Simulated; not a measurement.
All numbers below come from DFT PBE, scalar-relativistic, plane waves, PAW. Settings: cutoff 420 eV, Γ-centred meshes spaced at most about 0.3 Å⁻¹, and about 0.25 Å⁻¹ or finer for metals (2π included), Gaussian smearing. No spin polarisation.

These are static total energies at zero pressure.

Compare these two cells of HfCl4F, each relaxed at this level.

1.

```xyz
6
Lattice="3.3151 0.0000 0.0000 -1.6576 2.8710 0.0000 0.0000 0.0000 13.1543" Properties=species:S:1:pos:R:3 pbc="T T T"
Hf    0.0000    0.0000    6.5772
Cl    1.6576    0.9570    1.8240
Cl    0.0000    1.9140    4.8645
Cl    0.0000    1.9140    8.2899
Cl    1.6576    0.9570   11.3304
F     0.0000    0.0000    0.0000
```

2.

```xyz
6
Lattice="4.2450 0.0000 0.0000 0.0000 4.2450 0.0000 0.0000 0.0000 7.5507" Properties=species:S:1:pos:R:3 pbc="T T T"
Hf    2.1225    2.1225    3.7753
Cl    0.0000    0.0000    5.1362
Cl    2.1225    2.1225    1.4845
Cl    2.1225    2.1225    6.0662
Cl    0.0000    0.0000    2.4145
F     0.0000    0.0000    0.0000
```

Question: Which is lower in energy, and by how much?

Answer: Cell 2 is lower, by 160 meV/atom. Cell 1 has space group P-6m2 (No. 187), 20.9 Å³/atom and no gap on its mesh; cell 2 has space group P4/mmm (No. 123), 22.7 Å³/atom and no gap. Counting Cl or F atoms around Hf (for each partner element, those within 1.25 times its shortest distance or 1.15 times the sum of covalent radii, where it is the nearest in units of that sum or under 1.3), cell 1 has Hf 6 and cell 2 has Hf 2. In cell 1, around Hf lie 6 Cl at 2.57 Å; around Cl on its first site lie 3 F at 2.64 Å (long contacts); around F lie 6 Cl at 2.64 Å and 6 F at 3.32 Å (long contacts); 1 more site not described. In cell 2, Hf has 2 Cl at 2.29 Å; around Cl on its first site lie 1 F at 2.41 Å and 1 Cl at 2.72 Å; F has 2 Cl at 2.41 Å (long contacts); 1 more site not described. Both come from invented guesses. The lowest form computed isn't among them: it has space group P4/mmm (No. 123), 22.4 Å³/atom and lies 0.54 eV/atom below the best shown.

No dispersion correction is applied, so the spacing and binding between layers, chains or molecules are poorly described (P-6m2), and this can change margins and order among such cells. These runs have no spin–orbit coupling, which can matter for Hf. In P-6m2, P4/mmm an odd number of electrons in the primitive cell allows no gap without spin; a larger cell or a magnetic state could open one. A magnetic state wasn't ruled out in cells without spin, among them P-6m2, P4/mmm. Cells relaxed within their symmetry can be saddle points. Some candidate types were left out of the draw beforehand, so a known form may be missing.
